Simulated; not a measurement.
Level of theory: DFT PBE, scalar-relativistic, plane waves, PAW. All cells share a 420 eV cutoff and Γ-centred k meshes spaced at most about 0.3 Å⁻¹ (about 0.25 or finer for metals, 2π included). No spin polarisation.

Each guess is relaxed in cell and atoms at zero pressure, on a coarse mesh first where it starts far from rest and then on a converged one. The steps can't lower the symmetry of the start, but it can rise. Energies are static (0 K, no zero-point motion).

Two unrelaxed guesses for Ti3Br:

A. (collinear spin from parallel moments)

```yaml
crystal:
  lattice:
    - [3.34181, 0.00000, 0.00000]
    - [0.00000, 3.34181, 0.00000]
    - [0.00000, 0.00000, 6.77254]
  atoms:
    - { symbol: Ti, position: [0.00000, 0.00000, 0.74742] }
    - { symbol: Ti, position: [0.00000, 0.00000, 0.25258] }
    - { symbol: Ti, position: [0.50000, 0.50000, 0.00000] }
    - { symbol: Br, position: [0.50000, 0.50000, 0.50000] }
```

B. (collinear spin from parallel moments)

```yaml
crystal:
  lattice:
    - [5.46530, 0.00000, 0.00000]
    - [0.00000, 5.46530, 0.00000]
    - [0.00000, 0.00000, 5.46530]
  atoms:
    - { symbol: Ti, position: [0.25000, 0.00000, 0.50000] }
    - { symbol: Ti, position: [0.50000, 0.75000, 0.00000] }
    - { symbol: Ti, position: [0.75000, 0.00000, 0.50000] }
    - { symbol: Ti, position: [0.50000, 0.25000, 0.00000] }
    - { symbol: Ti, position: [0.00000, 0.50000, 0.75000] }
    - { symbol: Ti, position: [0.00000, 0.50000, 0.25000] }
    - { symbol: Br, position: [0.00000, 0.00000, 0.00000] }
    - { symbol: Br, position: [0.50000, 0.50000, 0.50000] }
```

Task: Which guess leads to the lower structure, and by how much?

Result: A ends lower, by 196 meV/atom. A: P4/mmm at 18.9 Å³/atom → P4/mmm at 18.8 Å³/atom; B: Pm-3n at 20.4 Å³/atom → Pm-3n at 16.9 Å³/atom. Counting Ti atoms around Br (those within 1.25 times the shortest such distance or 1.15 times the sum of covalent radii), the end of A has Br 8 and the end of B has Br 12. End of A. Conventional cell: a = 3.087 Å, c = 7.893 Å. Ti on a site of symmetry 4mm is surrounded by 4 Ti at 2.85 Å, 4 Br at 3.04 Å and 4 Ti at 3.09 Å; Ti on a site of symmetry 4/mmm is surrounded by 8 Ti at 2.85 Å and 4 Ti at 3.09 Å; Br has 8 Ti at 3.04 Å and 4 Br at 3.09 Å. End of B. Conventional cell: a = 5.135 Å. Ti has 2 Ti at 2.57 Å, 4 Br at 2.87 Å and 8 Ti at 3.14 Å; Br has 12 Ti at 2.87 Å.

Ends held by symmetry can be saddle points. Neither end is the lowest form computed: that has space group R3m (No. 160) and lies 12 meV/atom below the better end. In P4/mmm an odd number of electrons in the primitive cell allows no gap without spin; a larger cell or a magnetic state could open one. Some types were kept out of the candidates beforehand, so the set may lack a known form.
